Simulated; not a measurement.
The elements of this relaxed trial crystal are hidden behind letters.

```
lattice vectors (Å)
  -2.0565    6.1622    3.0214
   2.0565   -6.1622    3.0214
   2.0565    6.1622   -3.0214
fractional positions
X 0.6776 0.0093 0.6683
X 0.3410 0.0093 0.3317
Z 0.0872 0.2370 0.8503
Z 0.3867 0.2370 0.1497
Q 0.7575 0.2575 0.5000
```

Computed with DFT PBE, scalar-relativistic, plane waves, PAW. The final run on the 5-atom cell used 420 eV, a Γ-centred 10×10×10 mesh, 0.01 eV smearing and no spin polarisation.

* Space group: Imm2 (No. 44)
* Conventional cell: a = 4.113 Å, b = 12.324 Å, c = 6.043 Å
* Volume per atom: 30.63 Å³
* Density: 4.63 g/cm³
* Formation energy: +0.134 eV/atom
* Gap on the 10×10×10 mesh of the 5-atom cell: 0.12 eV

Energies are uncorrected and count from the elements' standard states at the same level.

Q: X is a p-block element of period 3, Z is a p-block element of period 5 and Q is a p-block element of period 5. Which elements are they?

A: X = Si, Z = Sb, Q = Te, so the formula is Si2Sb2Te. Density times volume gives a mean mass of 4.63 × 30.63/1.6605 = 85.4 u per atom, and this set has 85.5 u. Si has 1 Te at 2.56 Å and 3 Sb at 2.63–2.64 Å; around Sb lie 3 Si at 2.63–2.64 Å; Te is surrounded by 2 Si at 2.56 Å. Other sets within the hints have nearly the same mass, so mass alone doesn't settle it; this one was computed.

These runs have no spin–orbit coupling, which can matter for Sb and Te. Kohn–Sham gaps at this level usually fall short of measured ones. The missing spin–orbit coupling can work the other way here. Symmetry constrained the relaxation, so the result can be a saddle point. Small gaps are read on the mesh alone, and bands can cross between its points.

Timing: 3 of the runs behind this (PBE cell relaxation; inputs of 5 atoms) took 31 s to 3 min of wall time each, on one thread of Intel Xeon 6975P-C (Granite Rapids). Launch command: `dft run input.yaml --threads 1 --pin off --max-ram 2560MiB --backend cpu --events-out ev --progress --plain --runs-dir out`. The hosts were shared, so the times are rough. The program was a development build.
